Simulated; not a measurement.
Cs started in the widest void in cubic perovskite CsPbBr3, 41 atoms, charge +1

All numbers come from an electronic-structure code (PAW, plane waves, no spin–orbit coupling) at the single k point (¼, ¼, ¼) without its symmetry partners. The atoms were relaxed with PBEsol in a fixed cell; other functionals are single points on those atoms unless said otherwise. The valence top and gap of the host come from its small cell on a dense mesh, with the band extrema sought between the mesh points, lined up by the mean potential, PBEsol gap 1.44 eV, HSE06 gap 2.14 eV, r²SCAN gap 1.91 eV. The charge correction uses an assumed dielectric constant of 20.

Cell: a = 11.763 Å, b = 11.763 Å, c = 11.763 Å, α = 90.00°, β = 90.00°, γ = 90.00°.

Nearest atoms after relaxation, from the placed atom (for vacancies from the middle of the vacant sites): Br at 3.49 Å, Br at 3.51 Å, Br at 3.51 Å, Br at 3.52 Å, Cs at 3.53 Å.

Chemical potentials μ are those of reference phases of the elements at zero temperature by the same functional (the usual solids, diamond for C, grey Sn, and the molecules H2, N2, O2, F2, Cl2, Br2 and S8).

| functional | E(defect) − E(host) − Σ nμ + q·E_VBM (eV) | monopole (eV) | alignment (eV) | formation energy at E_F = VBM (eV) | moment (μB) | wall time, shared host |
| --- | --- | --- | --- | --- | --- | --- |
| PBEsol | -3.12 | 0.09 | 0.27 | -2.76 | 0 (no spin) | 86 s on NVIDIA H100 (relaxation) |
| HSE06 | -3.20 | 0.09 | 0.28 | -2.83 | 0 (no spin) | 74 s on NVIDIA H100 |
| r²SCAN | -3.37 | 0.09 | 0.28 | -3.00 | 0 (no spin) | 23 s on NVIDIA H100 |

How does the monopole term follow by hand for this cubic cell?

q²·α·e²/(4πε₀)/(2εL) with the Madelung constant α = 2.837 and e²/4πε₀ = 14.40 eV·Å: 1 × 2.837 × 14.40 / (2 × 20 × 11.763) = 0.09 eV.

All elements are taken at their own reference at once; growth conditions shift these energies, within the limits that competing phases set.

The ideal cubic host may itself distort, and that gain is in these energies.

One k point and a cell of this size can leave errors of several tenths of an eV in such numbers.
